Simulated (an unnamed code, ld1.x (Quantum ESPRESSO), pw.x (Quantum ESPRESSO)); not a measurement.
**From atom to crystal: ultrasoft potential for O (Z = 8)**

* Element: O
* Generator: ld1.x (Quantum ESPRESSO) 7.5
* Type: ultrasoft
* Functional: PBEsol
* Relativity: scalar-relativistic
* Frozen core: [He]
* Valence charge: 6
* Reference configuration: 2s2 2p4
* Partial waves: 2s (bound): rcut 0.60, rcutus 0.80 bohr; 2s channel at -1.45 Ry: rcut 0.60, rcutus 0.80 bohr; 2p (bound): rcut 1.60, rcutus 1.80 bohr; 2p channel at 0.2 Ry: rcut 1.60, rcutus 1.80 bohr; 3d channel at 0.3 Ry: rcut 1.60, rcutus 2.10 bohr; 3d channel at 0.7 Ry: rcut 1.60, rcutus 2.10 bohr
* Local potential: all-electron potential smoothed inside 2.00 bohr (lloc = -1)
* Core correction: a·sin(br)/r model core inside 0.40 bohr
* Augmentation charge: PSQ, radius 0.55 bohr

Crystal test: bcc O in pw.x 7.5, no spin, 18³ k-points, Fermi–Dirac smearing 0.01 Ry, cutoffs 45/900 Ry. The lattice is a test structure that the element need not adopt, and mesh and smearing are coarse. Spin polarisation is left out.

pw.x input:

```
&control
  calculation='scf', prefix='x', pseudo_dir='./', outdir='./tmp', tstress=.true., disk_io='low'
/
&system
  ibrav=0, nat=1, ntyp=1, ecutwfc=45, ecutrho=900, nbnd=10,
  occupations='smearing', smearing='fd', degauss=0.01
/
&electrons
  conv_thr=1e-09, mixing_beta=0.4, electron_maxstep=70
/
ATOMIC_SPECIES
O 1.0 O.UPF
CELL_PARAMETERS angstrom
  -1.22009002 1.22009002 1.22009002
  1.22009002 -1.22009002 1.22009002
  1.22009002 1.22009002 -1.22009002
ATOMIC_POSITIONS crystal
O 0.0000 0.0000 0.0000
K_POINTS automatic
18 18 18 0 0 0
```

```bash
pw.x < O.scf.in > O.scf.out
```

Q: How does the run end?

A: Failed (cdiaghg: S matrix not positive definite). The atomic test gives a lowest overlap eigenvalue of -0.58 in the s channel. The largest radius (2.10 bohr) exceeds half the bond length (2.00 bohr), so the spheres overlap, which is one possible source of error among others. The ghost test of this file was not conclusive. Its overlap operator is not positive definite. The log shows:

```
Message from routine setup:
     using ibrav=0 with symmetry is DISCOURAGED, use correct ibrav instead
     lattice parameter (alat)  =       3.9935  a.u.
     unit-cell volume          =      49.0266 (a.u.)^3
     number of electrons       =         6.00
     number of Kohn-Sham states=           10
     kinetic-energy cutoff     =      45.0000  Ry
     charge density cutoff     =     900.0000  Ry
     scf convergence threshold =      1.0E-09
     Exchange-correlation= PBESOL
     number of k points=   195  Fermi-Dirac smearing, width (Ry)=  0.0100
     iteration #  1     ecut=    45.00 Ry     beta= 0.40
     Error in routine cdiaghg (40):
     S matrix not positive definite
```
